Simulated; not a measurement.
# Ru: what a guessed cell relaxes into

Aim: relax a trial structure of Ru and see where it ends.

Computed with an electronic-structure code (DFT PBE, scalar-relativistic, plane waves, PAW, unless a step's input says otherwise).

## Step 1: The structure to begin with

The structure is hexagonal, space group P6_222 (No. 180). Conventional cell: a = 4.674 Å, b = 4.674 Å, c = 5.253 Å, α = 90.00°, β = 90.00°, γ = 120.00°. Around Ru (site symmetry 222) lie 4 Ru at 2.92 Å.

As a file:

```
CELL_PARAMETERS angstrom
4.67361 0.00000 0.00000
-2.33680 4.04746 0.00000
0.00000 0.00000 5.25278
ATOMIC_POSITIONS crystal
Ru 0.00000 0.50000 0.66667
Ru 0.50000 0.50000 0.33333
Ru 0.50000 0.00000 0.00000
```

The cell is invented: 4-connected net of one element (P6_222, No. 180). Its size is a rough estimate.

## Step 2: A first look at the guess

Input file input.yaml:

```yaml
crystal:
  lattice:
    - [4.67360773, 0.0, 0.0]
    - [-2.33680386, 4.04746302, 0.0]
    - [0.0, 0.0, 5.252783]
  atoms:
    - { symbol: Ru, position: [0.0, 0.5, 0.66666667] }
    - { symbol: Ru, position: [0.5, 0.5, 0.33333333] }
    - { symbol: Ru, position: [0.5, 0.0, 0.0] }
basis:
  ecutwfc: 420
kpoints:
  mp_grid: { grid: [6, 6, 4] }
hamiltonian:
  xc: pbe
scf:
  occupations: { method: gaussian, width: 0.1 }
  lower_state_search: "off"
output:
  forces: true
  stress: true
  eigenvalues: true
```

On the command line:

```sh
dft run input.yaml --threads 1 --pin off --max-ram 2560MiB --backend cpu --events-out ev --progress --plain --runs-dir out
```

Standard output, shortened:

```text
[...]
SCF converged after 7 iterations
Free energy (F): -17625.737258 eV
[...]
E sigma→0 (E₀):  -17625.716288 eV
Entropy (-TS):   -0.041942 eV (-13.981 meV/atom)
Fermi energy:    6.694680 eV
[...]
--- Forces (eV/Å), atoms counted from 1 ---
  atom   1  Ru    -0.00000000    -0.00000000    -0.00000000
  atom   2  Ru     0.00000000    -0.00000000     0.00000000
  atom   3  Ru    -0.00000000    -0.00000000    -0.00000000
[...]
--- Stress (GPa, compression-positive) ---
      -23.505549       0.000000      -0.000000
        0.000000     -23.505549       0.000000
       -0.000000       0.000000     -27.627013
  P = ⅓ Tr σ = -24.8794 GPa (-248.794 kbar)
--- Band table (eV; the first three rows and the last of 21) ---
[...]
```

Run time: 4.4 s. Hardware: 1 thread of Arm Neoverse V1, shared host; peak memory 0.3 GiB.

Read-out: pressure -24.9 GPa, largest force 0.00 eV/Å, gap on this mesh none (metal). A guess like this is first relaxed loosely on the coarse mesh.

## Step 3: A loose first relaxation

Edit input.yaml of step 2 so:

```diff
@@ -22 +22,6 @@
   eigenvalues: true
+relax:
+  adjacent_minimum: "off"
+  f_tol: 0.04
+  max_steps: 70
+  cell: { stress_tol: 0.4 }
```

On the command line:

```sh
dft run input.yaml --threads 1 --pin off --max-ram 2560MiB --backend cpu --events-out ev --progress --plain --runs-dir out
```

Standard output:

```text
Warning: RAYON_NUM_THREADS=1 ignored (pool sized by the plan → 1); use --threads N
Engine: dft, aarch64-unknown-linux-gnu
Pseudopotentials: kind: paw
Pseudopotential: Ru, paw, valence charge 16, recommended cutoff 420 eV (normal), Ru.paw
Functional definition: PBE
  parameter kappa = 0.804
  parameter beta = 0.06672455060314922
  exchange = pbe_x(kappa = kappa, mu = beta*pi^2/3)
  correlation = pbe_c(beta = beta)
Crystal: 3 atoms, lattice volume = 99.363 Å³
Basis set: ecut = 420 eV, 1943 PW (Γ), exchange–correlation on 64×64×72 points (8 copies of the dense FFT grid, shifted against one another)
Bands: 29, of which v1, the nominal top of the filled ones, is band 24 counted from 1 (23 counted from 0)
Symmetry: 12 space group operations
Space group: P6222 (ITA 180), of the structure as read, at distance tolerance 4.6e-5 Å
k-points: 21 of 144 (time reversal used)
Non-local potential: Ru, projectors of the file, l = 0: 3, l = 1: 2, l = 2: 2, l = 3: 1
PAW form: soft (Blöchl's): semilocal exchange-correlation on the pseudo side does not see the compensation charge
PAW one-centre angular grid: Ru, 590 points (default); XC on 64 Gauss nodes
Initial density: superposition of atomic densities (neutral atoms: chi_scale 0, normalization atom), corrected by the library's trained network
Initial wavefunctions: pseudopotential atomic-orbital guess
Functional: x = pbe(κ = 0.804, μ = 0.2195149727645171), c = pbe(β = 0.06672455060314922)
SCF iter   1: F=—  HF=-17625.735474 eV  |F-HF|=—  |Δ(HF+E_count)|=         —  Δρ=9.95e-3  dr2=2.76e-2  ethr=1.77e-3  ⟨swp⟩=3.2  Hψ=1934  notcnv=0
preconditioner: auto → Kerker (q_TF=auto, 2.417 Å⁻¹)  [metal: Δε(μ)=0.005 eV  Ē_g=1.925 eV  σ=0.100 eV  W_gap=0.03  n_scr=22 (ndim 8)  ℏωp=18.2 eV  f_vac=0.000  D(μ)=8.14/eV (n_scr^D=84)]
SCF iter   2: F=—  HF=-17625.735908 eV  |F-HF|=—  |Δ(HF+E_count)|=   4.33e-4  Δρ=4.73e-3  dr2=6.72e-3  ethr=5.75e-5  ⟨swp⟩=2.2  Hψ=1026  notcnv=0
SCF iter   3: F=—  HF=-17625.736780 eV  |F-HF|=—  |Δ(HF+E_count)|=   8.72e-4  Δρ=8.09e-4  dr2=6.37e-4  ethr=1.40e-5  ⟨swp⟩=2.0  Hψ=961  notcnv=0
SCF iter   4: F=—  HF=-17625.737125 eV  |F-HF|=—  |Δ(HF+E_count)|=   3.45e-4  Δρ=3.13e-4  dr2=1.28e-4  ethr=1.33e-6  ⟨swp⟩=2.1  Hψ=823  notcnv=0
SCF iter   5: F=—  HF=-17625.737197 eV  |F-HF|=—  |Δ(HF+E_count)|=   7.25e-5  Δρ=1.53e-4  dr2=1.55e-5  ethr=2.67e-7  ⟨swp⟩=2.0  Hψ=852  notcnv=0
SCF iter   6: F=—  HF=-17625.737257 eV  |F-HF|=—  |Δ(HF+E_count)|=   6.03e-5  Δρ=3.40e-5  dr2=8.48e-7  ethr=3.23e-8  ⟨swp⟩=2.2  Hψ=954  notcnv=0
SCF iter   7: F=-17625.737258 eV  HF=-17625.737258 eV  |F-HF|=5.58e-8  |Δ(HF+E_count)|=   1.14e-6  Δρ=8.02e-6  dr2=7.43e-8  ethr=2.08e-10  ⟨swp⟩=3.0  Hψ=2655  notcnv=0
SCF 1 converged in 7 iterations: F = -17625.737258 eV  dr2 = 7.43e-8
relax step   1: F+E_penalty+E_count = -17625.73725848 eV  Δ(F+E_penalty+E_count) = +0.000e0 eV  max|allowed force component| = 3.816e-17 eV/Å  Δτ_max = 0.0000 Å  P = -24.879 GPa  Ω = 99.363 Å³  (7 SCF iters, dr2 threshold 1.00e-7 eV, accepted)
Crystal: 3 atoms, lattice volume = 86.838 Å³
Basis set: ecut = 420 eV, 1691 PW (Γ), exchange–correlation on 64×64×72 points (8 copies of the dense FFT grid, shifted against one another)
Initial density: handed on by an earlier stage of this run
Initial wavefunctions: those handed on with the density
iter 1 solved again at ethr=3.77e-4 eV; its pass at ethr=3.10e-3 eV (dr2=1.81e-1 eV) is discarded
SCF iter   1: F=—  HF=-17627.852851 eV  |F-HF|=—  |Δ(HF+E_count)|=         —  Δρ=1.35e-2  dr2=1.89e-1  ethr=3.77e-4  ⟨swp⟩=1.0  Hψ=2816  notcnv=0
preconditioner: auto → Kerker (q_TF=auto, 2.472 Å⁻¹)  [metal: Δε(μ)=0.014 eV  Ē_g=2.324 eV  σ=0.100 eV  W_gap=0.08  n_scr=20 (ndim 8)  ℏωp=19.5 eV  f_vac=0.000  D(μ)=7.10/eV (n_scr^D=84)]
SCF iter   2: F=—  HF=-17627.818187 eV  |F-HF|=—  |Δ(HF+E_count)|=   3.47e-2  Δρ=5.60e-3  dr2=3.27e-2  ethr=3.77e-4  ⟨swp⟩=2.5  Hψ=895  notcnv=0
SCF iter   3: F=—  HF=-17627.812929 eV  |F-HF|=—  |Δ(HF+E_count)|=   5.26e-3  Δρ=1.43e-3  dr2=1.38e-3  ethr=6.81e-5  ⟨swp⟩=2.0  Hψ=844  notcnv=0
SCF iter   4: F=—  HF=-17627.813189 eV  |F-HF|=—  |Δ(HF+E_count)|=   2.59e-4  Δρ=2.65e-4  dr2=7.15e-5  ethr=2.87e-6  ⟨swp⟩=2.4  Hψ=1051  notcnv=0
SCF iter   5: F=—  HF=-17627.813240 eV  |F-HF|=—  |Δ(HF+E_count)|=   5.11e-5  Δρ=1.29e-4  dr2=1.34e-5  ethr=1.49e-7  ⟨swp⟩=2.1  Hψ=825  notcnv=0
SCF iter   6: F=—  HF=-17627.813244 eV  |F-HF|=—  |Δ(HF+E_count)|=   3.76e-6  Δρ=3.98e-5  dr2=1.31e-6  ethr=2.78e-8  ⟨swp⟩=2.0  Hψ=842  notcnv=0
SCF iter   7: F=-17627.813244 eV  HF=-17627.813244 eV  |F-HF|=3.97e-9  |Δ(HF+E_count)|=   4.26e-7  Δρ=1.40e-5  dr2=1.86e-7  ethr=6.25e-10  ⟨swp⟩=4.9  Hψ=2487  notcnv=0
SCF 2 converged in 7 iterations: F = -17627.813244 eV  dr2 = 1.86e-7
relax step   2: F+E_penalty+E_count = -17627.81324406 eV  Δ(F+E_penalty+E_count) = -2.076e0 eV  max|allowed force component| = 2.005e-17 eV/Å  Δτ_max = 0.0000 Å  P = -27.658 GPa  Ω = 86.838 Å³  energy of the carried Pulay correction = +1.847e-3 eV  (7 SCF iters, dr2 threshold 3.00e-7 eV, accepted)
Crystal: 3 atoms, lattice volume = 75.452 Å³
Basis set: ecut = 420 eV, 1485 PW (Γ), exchange–correlation on 64×64×72 points (8 copies of the dense FFT grid, shifted against one another)
iter 1 solved again at ethr=3.04e-4 eV; its pass at ethr=3.10e-3 eV (dr2=1.46e-1 eV) is discarded
SCF iter   1: F=—  HF=-17629.859686 eV  |F-HF|=—  |Δ(HF+E_count)|=         —  Δρ=1.35e-2  dr2=1.52e-1  ethr=3.04e-4  ⟨swp⟩=1.0  Hψ=2845  notcnv=0
preconditioner: auto → Kerker (q_TF=auto, 2.530 Å⁻¹)  [metal: Δε(μ)=0.022 eV  Ē_g=2.797 eV  σ=0.100 eV  W_gap=0.12  n_scr=20 (ndim 8)  ℏωp=20.9 eV  f_vac=0.000  D(μ)=6.11/eV (n_scr^D=70)]
SCF iter   2: F=—  HF=-17629.832015 eV  |F-HF|=—  |Δ(HF+E_count)|=   2.77e-2  Δρ=6.00e-3  dr2=2.93e-2  ethr=3.04e-4  ⟨swp⟩=2.7  Hψ=909  notcnv=0
SCF iter   3: F=—  HF=-17629.827379 eV  |F-HF|=—  |Δ(HF+E_count)|=   4.64e-3  Δρ=1.40e-3  dr2=1.05e-3  ethr=6.11e-5  ⟨swp⟩=2.0  Hψ=844  notcnv=0
SCF iter   4: F=—  HF=-17629.827593 eV  |F-HF|=—  |Δ(HF+E_count)|=   2.14e-4  Δρ=2.40e-4  dr2=4.87e-5  ethr=2.18e-6  ⟨swp⟩=2.4  Hψ=1056  notcnv=0
SCF iter   5: F=—  HF=-17629.827606 eV  |F-HF|=—  |Δ(HF+E_count)|=   1.28e-5  Δρ=9.52e-5  dr2=6.87e-6  ethr=1.01e-7  ⟨swp⟩=2.1  Hψ=846  notcnv=0
SCF iter   6: F=—  HF=-17629.827607 eV  |F-HF|=—  |Δ(HF+E_count)|=   1.70e-6  Δρ=2.85e-5  dr2=5.92e-7  ethr=1.43e-8  ⟨swp⟩=2.0  Hψ=880  notcnv=0
SCF iter   7: F=-17629.827607 eV  HF=-17629.827607 eV  |F-HF|=9.90e-10  |Δ(HF+E_count)|=   1.21e-7  Δρ=7.89e-6  dr2=6.47e-8  ethr=6.25e-10  ⟨swp⟩=4.3  Hψ=2294  notcnv=0
SCF 3 converged in 7 iterations: F = -17629.827607 eV  dr2 = 6.47e-8
relax step   3: F+E_penalty+E_count = -17629.82760736 eV  Δ(F+E_penalty+E_count) = -2.014e0 eV  max|allowed force component| = 5.397e-17 eV/Å  Δτ_max = 0.0000 Å  P = -27.997 GPa  Ω = 75.452 Å³  energy of the carried Pulay correction = +3.756e-3 eV  (7 SCF iters, dr2 threshold 3.00e-7 eV, accepted)
[... from here on, the SCF cycles and remarks between the steps are left out ...]
relax step   4: F+E_penalty+E_count = -17631.50734606 eV  Δ(F+E_penalty+E_count) = -1.680e0 eV  max|allowed force component| = 4.009e-17 eV/Å  Δτ_max = 0.0000 Å  P = -22.898 GPa  Ω = 65.247 Å³  energy of the carried Pulay correction = +5.693e-3 eV  (6 SCF iters, dr2 threshold 3.00e-7 eV, accepted)
relax step   5: F+E_penalty+E_count = -17632.44918379 eV  Δ(F+E_penalty+E_count) = -9.418e-1 eV  max|allowed force component| = 8.327e-17 eV/Å  Δτ_max = 0.0000 Å  P = -7.159 GPa  Ω = 56.184 Å³  energy of the carried Pulay correction = +7.623e-3 eV  (6 SCF iters, dr2 threshold 3.00e-7 eV, accepted)
relax step   6: F+E_penalty+E_count = -17632.52975152 eV  Δ(F+E_penalty+E_count) = -8.057e-2 eV  max|allowed force component| = 7.247e-17 eV/Å  Δτ_max = 0.0000 Å  P = +4.251 GPa  Ω = 52.830 Å³  energy of the carried Pulay correction = +8.399e-3 eV  (6 SCF iters, dr2 threshold 3.00e-7 eV, accepted)
relax step   7: F+E_penalty+E_count = -17632.65532143 eV  Δ(F+E_penalty+E_count) = -1.256e-1 eV  max|allowed force component| = 1.461e-16 eV/Å  Δτ_max = 0.0000 Å  P = +2.563 GPa  Ω = 52.952 Å³  energy of the carried Pulay correction = +8.380e-3 eV  (6 SCF iters, dr2 threshold 3.00e-7 eV, accepted)
relax step   8: F+E_penalty+E_count = -17632.79277622 eV  Δ(F+E_penalty+E_count) = -1.375e-1 eV  max|allowed force component| = 7.864e-17 eV/Å  Δτ_max = 0.0000 Å  P = +2.030 GPa  Ω = 52.441 Å³  energy of the carried Pulay correction = +8.509e-3 eV  (6 SCF iters, dr2 threshold 3.00e-7 eV, accepted)
relax step   9: F+E_penalty+E_count = -17632.95349616 eV  Δ(F+E_penalty+E_count) = -1.607e-1 eV  max|allowed force component| = 1.311e-16 eV/Å  Δτ_max = 0.0000 Å  P = +2.941 GPa  Ω = 51.393 Å³  energy of the carried Pulay correction = +8.765e-3 eV  (7 SCF iters, dr2 threshold 3.00e-7 eV, accepted)
relax step  10: F+E_penalty+E_count = -17633.22330458 eV  Δ(F+E_penalty+E_count) = -2.698e-1 eV  max|allowed force component| = 8.789e-17 eV/Å  Δτ_max = 0.0000 Å  P = +4.592 GPa  Ω = 50.071 Å³  energy of the carried Pulay correction = +9.092e-3 eV  (7 SCF iters, dr2 threshold 3.00e-7 eV, accepted)
relax step  11: F+E_penalty+E_count = -17633.47049734 eV  Δ(F+E_penalty+E_count) = -2.472e-1 eV  max|allowed force component| = 5.705e-17 eV/Å  Δτ_max = 0.0000 Å  P = +10.200 GPa  Ω = 48.429 Å³  energy of the carried Pulay correction = +9.502e-3 eV  (6 SCF iters, dr2 threshold 3.00e-7 eV, accepted)
relax step  12: F+E_penalty+E_count = -17633.52949196 eV  Δ(F+E_penalty+E_count) = -5.899e-2 eV  max|allowed force component| = 6.322e-17 eV/Å  Δτ_max = 0.0000 Å  P = -2.041 GPa  Ω = 50.967 Å³  energy of the carried Pulay correction = +8.886e-3 eV  (5 SCF iters, dr2 threshold 3.00e-7 eV, accepted)
relax step  13: F+E_penalty+E_count = -17633.53408604 eV  Δ(F+E_penalty+E_count) = -4.594e-3 eV  max|allowed force component| = 4.510e-17 eV/Å  Δτ_max = 0.0000 Å  P = +0.103 GPa  Ω = 50.468 Å³  energy of the carried Pulay correction = +9.006e-3 eV  (4 SCF iters, dr2 threshold 3.00e-7 eV, accepted)
Basis set: ecut = 420 eV, 975 PW (Γ), exchange–correlation on 64×64×40 points (8 copies of the dense FFT grid, shifted against one another)
Initial wavefunctions: pseudopotential atomic-orbital guess (no wavefunctions were taken with the density)
iter 1 solved again at ethr=2.90e-7 eV; its pass at ethr=3.10e-3 eV (dr2=1.39e-4 eV) is discarded
SCF iter   1: F=—  HF=-17633.528007 eV  |F-HF|=—  |Δ(HF+E_count)|=         —  Δρ=7.94e-4  dr2=4.43e-5  ethr=2.90e-7  ⟨swp⟩=3.9  Hψ=4015  notcnv=0
preconditioner: auto → LDOS  [metal: Δε(μ)=0.078 eV  Ē_g=4.429 eV  σ=0.100 eV  W_gap=0.41  n_scr=8 (ndim 8)  ℏωp=25.6 eV  f_vac=0.022  D(μ)=4.21/eV (n_scr^D=44)  β→1.0]
SCF iter   2: F=—  HF=-17633.528059 eV  |F-HF|=—  |Δ(HF+E_count)|=   5.22e-5  Δρ=1.65e-4  dr2=7.90e-6  ethr=9.22e-8  ⟨swp⟩=2.0  Hψ=1109  notcnv=0
SCF iter   3: F=—  HF=-17633.528055 eV  |F-HF|=—  |Δ(HF+E_count)|=   3.97e-6  Δρ=5.51e-5  dr2=1.25e-6  ethr=1.65e-8  ⟨swp⟩=2.0  Hψ=1095  notcnv=0
SCF iter   4: F=—  HF=-17633.528053 eV  |F-HF|=—  |Δ(HF+E_count)|=   1.75e-6  Δρ=1.05e-5  dr2=3.98e-8  ethr=2.60e-9  ⟨swp⟩=2.4  Hψ=986  notcnv=0
SCF iter   5: F=-17633.528053 eV  HF=-17633.528053 eV  |F-HF|=1.32e-9  |Δ(HF+E_count)|=   9.87e-9  Δρ=2.42e-6  dr2=1.85e-9  ethr=4.00e-12  ⟨swp⟩=3.7  Hψ=2845  notcnv=0
SCF 14 converged in 5 iterations: F = -17633.528053 eV  dr2 = 1.85e-9
relax step  14: F+E_penalty+E_count = -17633.52805330 eV  Δ(F+E_penalty+E_count) = +6.033e-3 eV  max|allowed force component| = 4.356e-17 eV/Å  Δτ_max = 0.0000 Å  P = +0.136 GPa  Ω = 50.468 Å³  stress off target by 2.70e-1 GPa  SCF on the basis re-selected at this cell (its energy is not comparable with the rows above)  (5 SCF iters)
basis re-selected at this cell: Δ(F+E_penalty+E_count) = +6.033e-3 eV, ΔP = +0.033 GPa vs the last step (what re-selecting the basis moved, of the pressure what is left beyond the Pulay correction that the steps carried, after the strain that the cell walked since its last selection, with what the two solves' SCF thresholds leave and, on support functions, any second-order correction that the steps lacked; it is no measure of the basis error at this ecutwfc). The dense FFT grid was sized anew with the basis: this SCF ran on 32×32×20 points, the steps before it on 32×32×36, so part of this shift can come from that change (see relax.cell in the input reference). This SCF's stress stands 2.70e-1 GPa from its target on what of the cell is left free (relax.cell.stress_tol is 4.00e-1 GPa) and its largest allowed force component is 4.36e-17 eV/Å (relax.f_tol is 4.00e-2 eV/Å): within both
SCF converged after 5 iterations
Free energy (F): -17633.528053 eV
Harris-Foulkes:  -17633.528053 eV  (|F-HF|=1.32e-9)
Internal energy: -17633.506996 eV  (E = F + TS)
E sigma→0 (E₀):  -17633.517525 eV
Entropy (-TS):   -0.021057 eV (-7.019 meV/atom)
Fermi energy:    17.852488 eV
--- Per-component energies (eV) ---
  E_band       = -412.255533
  E_kinetic    = 1540.798088
  E_local      = -5111.374255  (includes V_loc(G=0)·N_el)
  E_nonlocal   = 1032.569827
  E_hartree    = 1753.372870
  E_xc         = -568.772147
  E_vxc        = -713.688428  (∫ρ·V_xc dr)
  E_paw        = -10383.551227  (= ΣΔE_a)
  E_vpaw       = -667.303419  (= ΣTr[D̂ρ^β])
  E_aug_tail   = -0.000506  (compensation charges beyond the density's cutoff)
  E_ewald      = -5896.549645
  E_smearing   = -0.021057  (= −TS)
  E_closure    = -0.000000  (closes the sum)
  Σ components = -17633.528053   (vs F -17633.528053, Δ=0.00e0)
--- Forces (eV/Å), atoms counted from 1 ---
  atom   1  Ru    -0.00000000     0.00000000     0.00000000
  atom   2  Ru    -0.00000000    -0.00000000    -0.00000000
  atom   3  Ru     0.00000000     0.00000000     0.00000000
  max |Σ_I F_I| component: 2.08e-17 eV/Å
--- Stress (GPa, compression-positive) ---
        0.269965      -0.000000      -0.000000
       -0.000000       0.269965       0.000000
       -0.000000       0.000000      -0.131982
  P = ⅓ Tr σ = 0.1360 GPa (1.360 kbar)
--- Band table (eV; the first three rows and the last of 21) ---
  k-point 0: bands = ["-54.9905", "-54.7435", "-54.7435", "-25.8169", "-25.1254", "-25.1254", "-24.6030", "-24.6030", "-24.4291", "-24.3535", "-24.3371", "-24.3371", "10.7664", "12.8437", "12.8437", "13.0579", "14.7292", "14.7292", "15.8437", "16.3039", "16.3039", "17.0588", "18.4233", "18.4233", "18.4657", "18.4657", "19.2982", "20.4571", "20.7457"]
  k-point 1: bands = ["-54.9390", "-54.7843", "-54.6849", "-25.6647", "-25.1626", "-25.0349", "-24.8537", "-24.7766", "-24.7074", "-24.4429", "-24.3831", "-24.2810", "12.1452", "13.6065", "13.9656", "14.3304", "14.5225", "15.1408", "15.3948", "15.5949", "16.3744", "16.6169", "16.8175", "17.0439", "17.1279", "17.3624", "19.0588", "19.8302", "25.3015"]
  k-point 2: bands = ["-54.8438", "-54.8438", "-54.6508", "-25.3474", "-25.3474", "-25.0242", "-25.0242", "-24.9741", "-24.9625", "-24.4534", "-24.4534", "-24.2788", "13.7408", "13.7408", "14.0939", "14.3735", "14.3735", "14.4498", "15.8115", "15.8115", "15.9174", "15.9174", "16.5607", "17.2246", "17.2246", "18.8205", "19.6369", "22.1351", "22.1351"]
  k-point 20: bands = ["-54.8436", "-54.7481", "-54.7481", "-25.5570", "-25.1552", "-25.1552", "-24.8975", "-24.8975", "-24.7149", "-24.5387", "-24.4700", "-24.4700", "11.5893", "13.0902", "13.0902", "13.9968", "13.9968", "14.1007", "16.2951", "16.2951", "16.7628", "18.0598", "18.0598", "19.5707", "19.6290", "19.9741", "19.9741", "20.7781", "23.1219"]
--- Relaxed structure (13 steps of the walk, 13 accepted, 1 SCFs on fresh bases) ---
  F+E_penalty+E_count = -17633.52805330 eV   max|allowed force component| = 4.356e-17 eV/Å   (the final SCF, on the basis selected at the relaxed cell)
  cell:  # Å, volume = 50.4682 Å³
    - [4.617574575548935, -2.852141236405959e-9, -1.2686299710437428e-16]
    - [-2.3087872853044407, 3.9989368877205953, 6.376015777046512e-17]
    - [-1.4258445148571132e-16, 4.26532843456194e-19, 2.7331247064477453]
  atoms:
    - { symbol: Ru, position: [-7.205365347443774e-18, 0.5, 0.6666666666666667] }
    - { symbol: Ru, position: [0.5000000000000001, 0.5, 0.33333333333333337] }
    - { symbol: Ru, position: [0.5, 5.169878828703968e-26, 0.0] }
```

Wall time 72 s (1 thread of Arm Neoverse V1, shared host); peak memory 0.37 GiB.

The steps of the relaxation:

| step | energy from step 1 (eV/cell) | largest force component (eV/Å) | pressure (GPa) | volume (Å³) |
| --- | --- | --- | --- | --- |
| 1 | 0.0000 | 0.0000 | -24.88 | 99.36 |
| 2 | -2.0760 | 0.0000 | -27.66 | 86.84 |
| 3 | -4.0903 | 0.0000 | -28.00 | 75.45 |
| 4 | -5.7701 | 0.0000 | -22.90 | 65.25 |
| 5 | -6.7119 | 0.0000 | -7.16 | 56.18 |
| 6 | -6.7925 | 0.0000 | 4.25 | 52.83 |
| 7 | -6.9181 | 0.0000 | 2.56 | 52.95 |
| 8 | -7.0555 | 0.0000 | 2.03 | 52.44 |
| 9 | -7.2162 | 0.0000 | 2.94 | 51.39 |
| 10 | -7.4860 | 0.0000 | 4.59 | 50.07 |
| 11 | -7.7332 | 0.0000 | 10.20 | 48.43 |
| 12 | -7.7922 | 0.0000 | -2.04 | 50.97 |
| 13 | -7.7968 | 0.0000 | 0.10 | 50.47 |
| 14 | -7.7908 | 0.0000 | 0.14 | 50.47 |

Step 1 is the start. Step 14 repeats the geometry before it on a plane-wave basis chosen anew for that cell, so its energy need not be comparable with the rows above.

|  | before | after | change |
| --- | --- | --- | --- |
| a (Å) | 4.674 | 4.618 | -1.2 % |
| b (Å) | 4.674 | 4.618 | -1.2 % |
| c (Å) | 5.253 | 2.733 | -48.0 % |
| volume (Å³/atom) | 33.12 | 16.82 | -49.2 % |
| shortest distance (Å) | 2.920 | 2.482 | -15.0 % |
| space group (0.01 Å) | P6_222 | P6_222 | same |

The run keeps the 12 symmetry operations of the start, so it could not have lowered the symmetry.

## Step 4: Coarse relaxation, continued

The end of the coarse run is made exact in the group found at a tolerance of 0.06 Å and reduced to its primitive cell.

Input file input.yaml:

```yaml
crystal:
  lattice:
    - [4.6175745755, 0.0, 0.0]
    - [-2.3087872878, 3.9989368863, 0.0]
    - [0.0, 0.0, 2.7331247064]
  atoms:
    - { symbol: Ru, position: [0.0, 0.5, 0.6666666667] }
    - { symbol: Ru, position: [0.5, 0.5, 0.3333333333] }
    - { symbol: Ru, position: [0.5, 0.0, 0.0] }
basis:
  ecutwfc: 420
kpoints:
  mp_grid: { grid: [6, 6, 6] }
hamiltonian:
  xc: pbe
scf:
  occupations: { method: gaussian, width: 0.1 }
  lower_state_search: "off"
output:
  forces: true
  stress: true
  eigenvalues: true
relax:
  adjacent_minimum: "off"
  f_tol: 0.04
  max_steps: 70
  cell: { stress_tol: 0.4 }
```

On the command line:

```sh
dft run input.yaml --threads 1 --pin off --max-ram 2560MiB --backend cpu --events-out ev --progress --plain --runs-dir out
```

Standard output, shortened:

```text
[...]
relax step   4: F+E_penalty+E_count = -17633.30943886 eV  Δ(F+E_penalty+E_count) = -6.734e-5 eV  max|allowed force component| = 9.560e-17 eV/Å  Δτ_max = 0.0000 Å  P = -0.232 GPa  Ω = 50.759 Å³  stress off target by 3.11e-1 GPa  SCF on the basis re-selected at this cell (its energy is not [...]
SCF converged after 3 iterations
Free energy (F): -17633.309439 eV
[...]
E sigma→0 (E₀):  -17633.295907 eV
Entropy (-TS):   -0.027064 eV (-9.021 meV/atom)
Fermi energy:    17.851238 eV
[...]
--- Forces (eV/Å), atoms counted from 1 ---
  atom   1  Ru    -0.00000000     0.00000000     0.00000000
  atom   2  Ru    -0.00000000     0.00000000     0.00000000
  atom   3  Ru     0.00000000    -0.00000000    -0.00000000
[...]
--- Stress (GPa, compression-positive) ---
       -0.311183      -0.000000      -0.000000
       -0.000000      -0.311183      -0.000000
        0.000000       0.000000      -0.072758
  P = ⅓ Tr σ = -0.2317 GPa (-2.317 kbar)
--- Band table (eV; the first three rows and the last of 28) ---
[...]
--- Relaxed structure (3 steps of the walk, 3 accepted, 1 SCFs on fresh bases) ---
  F+E_penalty+E_count = -17633.30943886 eV   max|allowed force component| = 9.560e-17 eV/Å   (the final SCF, on the basis selected at the relaxed cell)
  cell:  # Å, volume = 50.7588 Å³
    - [4.609294083999273, 2.8815930685698846e-11, -4.010795460548012e-34]
    - [-2.304647042024591, 3.991765770242286, 6.173538640188451e-34]
    - [-7.121923416496459e-35, 2.8487693665985838e-34, 2.75874821273311]
  atoms:
    - { symbol: Ru, position: [-1.348789933325986e-35, 0.5, 0.6666666666666666] }
    - { symbol: Ru, position: [0.5, 0.5000000000000001, 0.3333333333333333] }
    - { symbol: Ru, position: [0.5, 1.4128042187708157e-68, -1.2527329794615403e-34] }
```

It took 16 s on 1 thread of Arm Neoverse V1, shared host; peak memory 0.33 GiB.

(Continued in part 2 of 2.)
